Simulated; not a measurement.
Two states of Fe$_{2}$CoO$_{4}$

```
CELL_PARAMETERS angstrom
0.00000 4.10560 4.10560
4.10560 0.00000 4.10560
4.10560 4.10560 0.00000
ATOMIC_POSITIONS crystal
Co 0.12500 0.12500 0.12500
Co 0.87500 0.87500 0.87500
Fe 0.50000 0.50000 0.50000
Fe 0.00000 0.50000 0.50000
Fe 0.50000 0.50000 0.00000
Fe 0.50000 0.00000 0.50000
O 0.26050 0.26050 0.26050
O 0.28150 0.73950 0.73950
O 0.26050 0.26050 0.71850
O 0.73950 0.28150 0.73950
O 0.71850 0.26050 0.26050
O 0.73950 0.73950 0.73950
O 0.26050 0.71850 0.26050
O 0.73950 0.73950 0.28150
```

Method: PBE, with U_eff = 1.2 eV on Co d, U_eff = 6.89 eV on Fe d (all-electron-ortho-atomic projectors); PAW, plane waves to 420 eV, 5×5×5 Γ-centred mesh, cold occupations (width 0.1176 eV), atoms fixed.

State A: Co1 up, Co2 up, Fe3 down, Fe4 down, Fe5 down, Fe6 down (collinear spin). State B: Co1 up, Co2 up, Fe3 up, Fe4 down, Fe5 down, Fe6 down (collinear spin).

Question: Which state is lower, and how do they differ?

Answer: State A is lower by 11.1 meV an atom at zero smearing.

```json
{"state": "A", "free energy (meV/atom)": "0.0", "largest moment in a small sphere (μB)": "3.93", "net moment (μB/cell)": "14.00", "gap on mesh (eV)": "0.97", "pressure (GPa)": "27.8", "largest force (eV/Å)": "1.26"}
{"state": "B", "free energy (meV/atom)": "11.1", "largest moment in a small sphere (μB)": "3.94", "net moment (μB/cell)": "4.00", "gap on mesh (eV)": "1.37", "pressure (GPa)": "28.1", "largest force (eV/Å)": "1.22"}
```

Origin: a known structure type with other elements, at an estimated volume, so it need not be a known compound. Caveats: atoms or cell far from equilibrium; gaps of Fe, Co and Ni magnets come out low on these datasets; an odd or shifted mesh can miss the band edges, so this level's true gap may be smaller.

Of two timed runs behind this (inputs of 14 atoms), the shorter took 59 s of wall time and the longer 74 s, on 2 threads (processor not recorded). The program was a development build.
